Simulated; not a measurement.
antiperovskite-structured La3InN

Computed with an electronic-structure code (plane waves, PAW, 420 eV cutoff): HSE06, scalar-relativistic, no spin polarisation, Γ-centred 4×4×4 mesh, 0.05 eV Gaussian smearing; PAW files: the program's generated set soft_2.

```cif
data_structure
_symmetry_space_group_name_H-M 'Pm-3m'
_symmetry_Int_Tables_number 221
_cell_length_a 5.1377
_cell_length_b 5.1377
_cell_length_c 5.1377
_cell_angle_alpha 90.000
_cell_angle_beta 90.000
_cell_angle_gamma 90.000
_cell_volume 135.61
loop_
_atom_site_label
_atom_site_type_symbol
_atom_site_symmetry_multiplicity
_atom_site_Wyckoff_symbol
_atom_site_fract_x
_atom_site_fract_y
_atom_site_fract_z
_atom_site_occupancy
La1 La 3 c 0.00000 0.50000 0.50000 1
In1 In 1 a 0.00000 0.00000 0.00000 1
N1 N 1 b 0.50000 0.50000 0.50000 1
```

The start was a prototype's sites filled with these elements; the Crystallography Open Database holds the compound in this structure.

The volume is at zero pressure for this level.

The run used a cell of 5 atoms; the mesh refers to it.

```json
{
 "Volume": "27.12 Å³/atom",
 "Band gap": "zero (metallic)",
 "f electrons (orthogonalised atomic orbitals)": "La 0.13"
}
```

What does HSE06 give for the density of states at the Fermi level?

about 0.4 states/(eV·atom).

The calculation's cell holds 51 valence electrons, an odd number. Without magnetic order each band takes two, so one stays part-filled and the crystal must be a metal. (Only strong correlation, outside this picture, could make a Mott insulator of it.)

**The experiment.** The Crystallography Open Database holds a cell as deposited of cubic La3InN (space group Pm-3m), temperature not stated (2003): a = 5.128 Å, 26.96 Å³/atom.

**Comparison.** The computed cell (5.138 Å, 27.12 Å³/atom) differs from the database's by +0.6 % in volume, about +0.2 % in length. Agreement this close is partly luck: the calculation is for a static lattice, the crystal has zero-point motion and thermal expansion.

Scalar-relativistic only: spin–orbit splittings of the heavy atoms' levels are missing. Spin polarisation wasn't tried. For a metal under a hybrid functional this mesh is coarse.

Timing: 5 of the runs behind this (HSE06 single point; inputs of 5 atoms) needed 42 s to 6 min of wall time each (median 43 s), on 4 threads of Arm Neoverse V1. Launch command: `dft run input.yaml --threads 4 --pin off --max-ram 8192MiB --backend cpu --events-out ev --progress --plain --runs-dir out`. The hosts were shared with other jobs. The program was a development build.
